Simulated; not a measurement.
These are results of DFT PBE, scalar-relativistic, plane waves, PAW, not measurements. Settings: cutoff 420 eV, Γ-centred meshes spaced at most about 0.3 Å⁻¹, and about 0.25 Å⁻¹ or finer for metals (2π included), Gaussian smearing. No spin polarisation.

Temperature and zero-point effects are left out.

Two forms of Y3ScRu4 were relaxed alike.

A.

```yaml
crystal:
  lattice:
    - [-3.35928, 3.35928, 3.35928]
    - [3.35928, -3.35928, 3.35928]
    - [3.35928, 3.35928, -3.35928]
  atoms:
    - { symbol: Y, position: [0.00000, 0.50000, 0.50000] }
    - { symbol: Y, position: [0.50000, 0.00000, 0.50000] }
    - { symbol: Y, position: [0.50000, 0.50000, 0.00000] }
    - { symbol: Sc, position: [0.00000, 0.00000, 0.00000] }
    - { symbol: Ru, position: [0.50000, 0.50000, 0.50000] }
    - { symbol: Ru, position: [0.00000, 0.00000, 0.50000] }
    - { symbol: Ru, position: [0.00000, 0.50000, 0.00000] }
    - { symbol: Ru, position: [0.50000, 0.00000, 0.00000] }
```

B.

```yaml
crystal:
  lattice:
    - [3.31576, 1.91436, 4.13168]
    - [-3.31576, 1.91436, 4.13168]
    - [0.00000, -3.82871, 4.13168]
  atoms:
    - { symbol: Y, position: [0.00000, 0.00000, 0.50000] }
    - { symbol: Y, position: [0.50000, 0.00000, 0.00000] }
    - { symbol: Y, position: [0.00000, 0.50000, 0.00000] }
    - { symbol: Sc, position: [0.50000, 0.50000, 0.50000] }
    - { symbol: Ru, position: [0.50000, 0.50000, 0.00000] }
    - { symbol: Ru, position: [0.00000, 0.50000, 0.50000] }
    - { symbol: Ru, position: [0.50000, 0.00000, 0.50000] }
    - { symbol: Ru, position: [0.00000, 0.00000, 0.00000] }
```

**Question.** Which would you expect to be lower, and how large is the difference?

**Answer.** A is lower, by 0.33 eV/atom. A has space group Im-3m (No. 229), 19.0 Å³/atom and no gap on its mesh; B has space group R-3m (No. 166), 19.7 Å³/atom and no gap. Counting all near atoms (those within 1.25 times the shortest distance at each site; a plus sign parts nearer from farther groups), A has Y 8+6, Sc 8+6, Ru 8+6 and B has Y 6+6, Sc 6+6, Ru 6+6. The denser one is the lower, and pressure would at first widen the difference. Both come from invented guesses.

Cells relaxed within their symmetry can be saddle points.
